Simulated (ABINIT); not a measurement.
# TiTe (Fm-3m) in ABINIT: single point with PBE

Aim: the single point of TiTe with PBE.

Program: ABINIT 10.8.3 (patched build). These are calculated values, not measurements. Logs are shortened: lines on timing, memory, paths and dates and some standing lists are left out, and cuts for length are marked. The log counts tension as positive stress, the text compression.

### Step 1. The structure

It takes space group Fm-3m (No. 225, cubic). The conventional cell has a = 6.100 Å, b = 6.100 Å, c = 6.100 Å, α = 90.00°, β = 90.00°, γ = 90.00°. Ti (site symmetry m-3m) is surrounded by 6 Te at 3.05 Å. Around Te (site symmetry m-3m) lie 6 Ti at 3.05 Å.

The cell comes from a database or a generator and needn't be the stable form of this composition.

### Step 2. Single point, PBE

run.abi reads:

```
# Pseudopotentials
pp_dirpath "./"
pseudos "Ti.upf, Te.upf"

# Structure
acell 4.3134458488 4.3134458488 4.3134458488 Angstrom
rprim
     0.0000000000     0.7071067812     0.7071067812
     0.7071067812     0.0000000000     0.7071067812
     0.7071067812     0.7071067812     0.0000000000
ntypat 2
znucl 22 52
natom 2
typat 1 2
xred
     0.5000000000     0.5000000000     0.5000000000
     0.0000000000     0.0000000000     0.0000000000

# Plane-wave basis
ecut 952.398519 eV

# k points
kptopt 1
ngkpt 6 6 6
nshiftk 1
shiftk 0.0 0.0 0.0

# Exchange and correlation
ixc 11

# Bands and occupations
nband 18
occopt 3
tsmear 0.05 eV

# SCF cycle
nstep 100
tolvrs 1.0e-10

# Output
iomode 3
prtwf 0
prteig 0
prtebands 0
enunit 1
prtvol 2
prtden 1
prtvha 1
prtvclmb 1
prtpot 1
prtelf 1
```

Potentials or basis: PseudoDojo NC SR PBE v0.4.1 standard.

The run is started by

```sh
mpirun --bind-to none -np 4 abinit run.abi > log 2>&1
```

run.abo:

```text
.Version 10.8.3 of ABINIT
 Symmetries : space group Fm -3 m (#225); Bravais cF (face-center cubic)
================================================================================
 Values of the parameters that define the memory need of the present run
     intxc =       0    ionmov =       0      iscf =       7    lmnmax =       6
     lnmax =       6     mgfft =      45  mpssoang =       3    mqgrid =    3001
     natom =       2  nloc_mem =       1    nspden =       1   nspinor =       1
    nsppol =       1      nsym =      48    n1xccc =    2501    ntypat =       2
    occopt =       3   xclevel =       2
       mpw =        3801          nfft =       91125          nkpt =          16
================================================================================
================================================================================

--------------------------------------------------------------------------------
------------- Echo of variables that govern the present computation ------------
--------------------------------------------------------------------------------
 -outvars: echo values of preprocessed input variables --------
            acell      8.1512313132E+00  8.1512313132E+00  8.1512313132E+00 Bohr
              amu      4.78800000E+01  1.27600000E+02
             ecut      3.50000000E+01 Hartree
           enunit           1
              ixc          11
         kptrlatt        6    0    0      0    6    0      0    0    6
          kptrlen      4.89073879E+01
            natom           2
            nband          18
            ngfft          45      45      45
             nkpt          16
            nstep         100
             nsym          48
           ntypat           2
           occopt           3
        prtebands           0
           prteig           0
           prtelf           1
           prtpot           1
         prtvclmb           1
           prtvha           1
           prtvol           2
            prtwf           0
            rprim      0.0000000000E+00  7.0710678120E-01  7.0710678120E-01
                       7.0710678120E-01  0.0000000000E+00  7.0710678120E-01
                       7.0710678120E-01  7.0710678120E-01  0.0000000000E+00
          spgroup         225
           tolvrs      1.00000000E-10
           tsmear      1.83746611E-03 Hartree
            typat      1  2
           xangst      3.0500668100E+00  3.0500668100E+00  3.0500668100E+00
                       0.0000000000E+00  0.0000000000E+00  0.0000000000E+00
            xcart      5.7637909367E+00  5.7637909367E+00  5.7637909367E+00
                       0.0000000000E+00  0.0000000000E+00  0.0000000000E+00
             xred      5.0000000000E-01  5.0000000000E-01  5.0000000000E-01
                       0.0000000000E+00  0.0000000000E+00  0.0000000000E+00
            znucl       22.00000   52.00000

================================================================================

[... 221 lines left out ...]
   6.09094    6.09094
 kpt#   2, nband= 18, wtk=  0.03704, kpt=  0.1667  0.0000  0.0000 (reduced coord)
 -51.55959  -31.11030  -31.11030  -31.09710  -31.09694  -31.09694  -27.81999  -27.81707
 -27.81707   -5.98499    3.31375    4.20238    4.20238    6.12598    6.12598    6.21719
   6.96939    6.96939
 kpt#   3, nband= 18, wtk=  0.03704, kpt=  0.3333  0.0000  0.0000 (reduced coord)
 -51.55934  -31.11114  -31.11114  -31.09691  -31.09641  -31.09641  -27.82491  -27.81618
 -27.81618   -5.53403    1.48048    3.49701    3.49701    6.48085    6.48085    6.52486
   8.14956    8.14956
 kpt#   4, nband= 18, wtk=  0.01852, kpt=  0.5000  0.0000  0.0000 (reduced coord)
 -51.55924  -31.11161  -31.11161  -31.09680  -31.09617  -31.09617  -27.82736  -27.81574
 -27.81574   -5.25911    0.71442    3.24462    3.24462    6.69137    6.69137    6.83750
   8.48982    8.78669
 kpt#   5, nband= 18, wtk=  0.02778, kpt=  0.1667  0.1667  0.0000 (reduced coord)
[... 32 lines left out ...]
 -51.55912  -31.11005  -31.10900  -31.09774  -31.09524  -31.09524  -27.82617  -27.82119
 -27.82119   -5.16548    1.47980    3.46656    3.46656    5.11932    6.43472    6.91748
   6.91936    6.92372
 kpt#  14, nband= 18, wtk=  0.11111, kpt=  0.5000  0.3333  0.1667 (reduced coord)
 -51.55918  -31.11112  -31.10997  -31.09702  -31.09607  -31.09575  -27.82383  -27.82133
 -27.81751   -5.29714    1.57310    2.86784    3.20326    6.14218    6.64440    6.80899
   6.95173    7.79815
 kpt#  15, nband= 18, wtk=  0.11111, kpt= -0.3333  0.3333  0.1667 (reduced coord)
 -51.55911  -31.11078  -31.11022  -31.09652  -31.09641  -31.09551  -27.82493  -27.82164
 -27.81808   -5.14053    1.50650    2.38941    3.00860    6.46892    6.52312    6.83981
   7.23047    7.25930
 kpt#  16, nband= 18, wtk=  0.05556, kpt= -0.3333  0.5000  0.1667 (reduced coord)
 -51.55907  -31.11032  -31.10967  -31.09710  -31.09587  -31.09523  -27.82487  -27.82237
 -27.81984   -5.11559    1.77569    2.62490    2.71461    6.06292    6.62858    6.79950
   6.91821    7.03087
 Total charge density [el/Bohr^3]
)     Maximum=    1.5858E+00  at reduced coord.    0.9556    0.9556    0.9778
)Next maximum=    1.5858E+00  at reduced coord.    0.1111    0.9556    0.9778
)     Minimum=    1.0039E-04  at reduced coord.    0.0000    0.0000    0.0000
)Next minimum=    4.6506E-03  at reduced coord.    0.2444    0.2444    0.2444
   Integrated=    2.8000E+01

--- !EnergyTerms
iteration_state     : {dtset: 1, }
comment             : Components of total free energy in Hartree
kinetic             :  8.06520105787450E+01
hartree             :  4.09983150324309E+01
xc                  : -3.33059176700386E+01
Ewald energy        : -9.76962160050393E+01
psp_core            :  3.75862846108708E+00
local_psp           : -1.29481891397273E+02
non_local_psp       : -2.91433902040012E+01
internal            : -1.64218461204089E+02
'-kT*entropy'       : -1.68282084080987E-03
total_energy        : -1.64220144024930E+02
total_energy_eV     : -4.46865776843299E+03
band_energy         : -2.07066082160815E+01
...

 Cartesian components of stress tensor (hartree/bohr^3)
  sigma(1 1)=  3.77322187E-04  sigma(3 2)=  0.00000000E+00
  sigma(2 2)=  3.77322187E-04  sigma(3 1)=  0.00000000E+00
  sigma(3 3)=  3.77322187E-04  sigma(2 1)=  0.00000000E+00

-Cartesian components of stress tensor (GPa)         [Pressure= -1.1101E+01 GPa]
- sigma(1 1)=  1.11012020E+01  sigma(3 2)=  0.00000000E+00
- sigma(2 2)=  1.11012020E+01  sigma(3 1)=  0.00000000E+00
- sigma(3 3)=  1.11012020E+01  sigma(2 1)=  0.00000000E+00

== END DATASET(S) ==============================================================
================================================================================

 -outvars: echo values of variables after computation  --------
            acell      8.1512313132E+00  8.1512313132E+00  8.1512313132E+00 Bohr
           etotal     -1.6422014402E+02
            fcart      1.1405411732E-31 -1.1405411732E-31  2.2810823463E-32
                      -1.1405411732E-31  1.1405411732E-31 -2.2810823463E-32
            rprim      0.0000000000E+00  7.0710678120E-01  7.0710678120E-01
                       7.0710678120E-01  0.0000000000E+00  7.0710678120E-01
                       7.0710678120E-01  7.0710678120E-01  0.0000000000E+00
           strten      3.7732218727E-04  3.7732218727E-04  3.7732218727E-04
                       0.0000000000E+00  0.0000000000E+00  0.0000000000E+00
           xangst      3.0500668100E+00  3.0500668100E+00  3.0500668100E+00
                       0.0000000000E+00  0.0000000000E+00  0.0000000000E+00
             xred      5.0000000000E-01  5.0000000000E-01  5.0000000000E-01
                       0.0000000000E+00  0.0000000000E+00  0.0000000000E+00
 Calculation completed.
```

Wall time 35 s (4 MPI ranks of Arm Neoverse N1, shared host); peak memory 0.32 GiB.

Results:

| Item | Value |
| --- | --- |
| Free energy | -4468.6578 eV |
| Band gap on the k mesh | none (metal or under the smearing width) |
| Valence electrons inside the program's atomic spheres | Ti 9.48; Te 11.92 |

Caveat: the cutoff is too short for stress, so the log's stress isn't used.
